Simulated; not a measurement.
PAs, PSb, PBi: one prototype (buckled honeycomb monolayer), with As, Sb, Bi on the same site. Each was relaxed with r2SCAN, and the gaps are read on those cells (d direct, i indirect). Simulated, non-magnetic, generated structures, which need not be known phases.

| compound | a (Å) | gap, PBE (eV) | gap, r2SCAN (eV) | gap, HSE06 (eV) |
| --- | --- | --- | --- | --- |
| PAs | 3.433 | 1.90 i (Γ → Γ–M (0.67)) | 2.21 i (Γ → Γ–M (0.67)) | 2.58 i (Γ → Γ–M (0.67)) |
| PSb | 3.715 | 1.79 i (Γ → Γ–M (0.67)) | 2.07 i (Γ → Γ–M (0.67)) | 2.40 i (Γ → Γ–M (0.67)) |

Q: Fill in the row for PBi.

A:
```json
{"compound": "PBi", "a (Å)": "3.852", "gap, PBE (eV)": "1.51 d (Γ)", "gap, r2SCAN (eV)": "1.85 i (Γ → Γ–M (0.67))", "gap, HSE06 (eV)": "2.13 i (Γ → Γ–M (0.67))"}
```
Around P lie 3 Bi at 2.66 Å; around Bi lie 3 P at 2.66 Å.

Spin-orbit coupling is left out; in compounds of Pb, Bi, Tl or Hg it can lower a gap by up to about 1 eV, split its edges or invert the bands.

Where an edge lies off the special points, it is a point of the mesh or the k point where a search put PBE's edge or least direct gap, reused for the other functionals, whose own edges may lie a little apart; PBE's own value is read along its path and can be a few hundredths of an eV high.

The meshes of the hybrids are coarse, so their gaps aren't converged to the digits shown.

Run times: 5 of the runs behind this (inputs of 2 atoms) took 6.3 to 22 s of wall time each (median 11 s), on 2 threads of AMD EPYC 7R13 (Zen 3), plus one NVIDIA H100 GPU for 3 of the runs. Of these: PBE band structure, 6.3 s on 2 threads; HSE06 single point, 22 s on one NVIDIA H100 GPU, with 2 threads. The times give a sense of scale, and aren't a controlled comparison. The hosts were shared, and the program was a development build.
